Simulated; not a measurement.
**LaCoO3 in the perovskite structure**

Method: PBE with spin–orbit coupling; two-component spinors; PAW, 420 eV, Γ-centred 8×8×8 mesh, 0.05 eV Gaussian smearing. The datasets are the program's generated set soft_2.

```
La Co O
1.0
     3.83756    0.00000    0.00000
     0.00000    3.83756    0.00000
     0.00000    0.00000    3.83756
La Co O
1 1 3
Direct
  0.00000 0.00000 0.00000
  0.50000 0.50000 0.50000
  0.00000 0.50000 0.50000
  0.50000 0.50000 0.00000
  0.50000 0.00000 0.50000
```

The start was a prototype's sites filled with these elements; the Crystallography Open Database holds the compound in this structure. The ideal cubic cell shuts out tilts of the octahedra, which such structures often take.

Magnetic state: ferromagnetic, site spin moments Co 1.44; O 0.18 μB, along [001] (Cartesian), which lowers the symmetry.

Path: Γ–X–M–Γ–R–X | R–M, with Γ = (0.000, 0.000, 0.000), X = (0.000, 0.500, 0.000), M = (0.500, 0.500, 0.000), R = (0.500, 0.500, 0.500) in reciprocal vectors of the calculation's cell.

Question: Is it a metal or an insulator, and if it has a gap, where are the band edges on this path?

Answer: A metal: bands cross the Fermi level.

Bands as a text map, energy in eV from the Fermi level (dashes), each leg drawn with the same width:
```
  3.71 |    **            ****    **     *     ****        ***********
  3.43 |***************  *    * ********************************      
  3.14 |**************************************************************
  2.86 |**************************************************************
  2.57 |   *********   ********** **    **  *   **  ***  *************
  2.29 | ***         **   *  *      ** *       * ***   *    **  *     
  2.00 |**        ***    *    *  *   **    *  *   * **  ***   *  *    
  1.71 |       ***      *      *             *     * *                
  1.43 |      *        *          *       *           *        *  *   
  1.14 |    **        *         *  *     *  *       *  *        *  *  
  0.86 |   *         * ***********         *            *           **
  0.57 |  *        ****          ****   *       *    *  ** *     *    
  0.29 |*************             * ****  *  ********    *********    
  0.00 |------*-****************------------**------*******------*****
 -0.29 |     ***        **     **  *     * *         *             *  
 -0.57 |    **         *         **       *    ***    **   ***        
 -0.86 |   *    ***************** ***   **   **   *********   ***** **
 -1.14 |  *   **    ************ ***** **   **      ******        ****
 -1.43 |*************  **       *** ****  **          *  **           
 -1.71 |************  *  ******   ****** **   ******   *  ************
 -2.00 | ****       **  **    ***  *** **   ***   ***   *     **      
 -2.29 |  ******** *   **       *****    *****     ***   *     ***    
 -2.57 |************* *           ***********       *** ***      **** 
 -2.86 |**  **     *************************         *****        ****
 -3.14 |**** **     *******  **** *******             ***             
 -3.43 |  ******   ** ***      ******  ***             ***            
 -3.71 |    ****** *******     ** ***   **               *            
 -4.00 |     *********   **  **  ***     **           ** **           
        Γ         X         M         Γ         R         XR         M
```

Site moments are of spin, integrated over Gaussian weights of 0.5 Å, which gives about a tenth less on f atoms than spheres do. Compounds of this kind are often insulators, Mott or charge-transfer ones with an open 3d shell, so the metal found may come from the functional, which lacks a U or exact exchange, or from the structure. No antiparallel order was tried.

The run behind this (5 atoms in its input, 2 SCF iterations) took 30 s of wall time on 4 threads of AMD EPYC 9R45 (Zen 5), with a peak memory of 1.5 GiB. Launch command: `dft run input.yaml --threads 4 --pin off --max-ram 8192MiB --backend cpu --events-out ev --progress --plain --runs-dir out`. The host was shared with other jobs. The program was a development build.
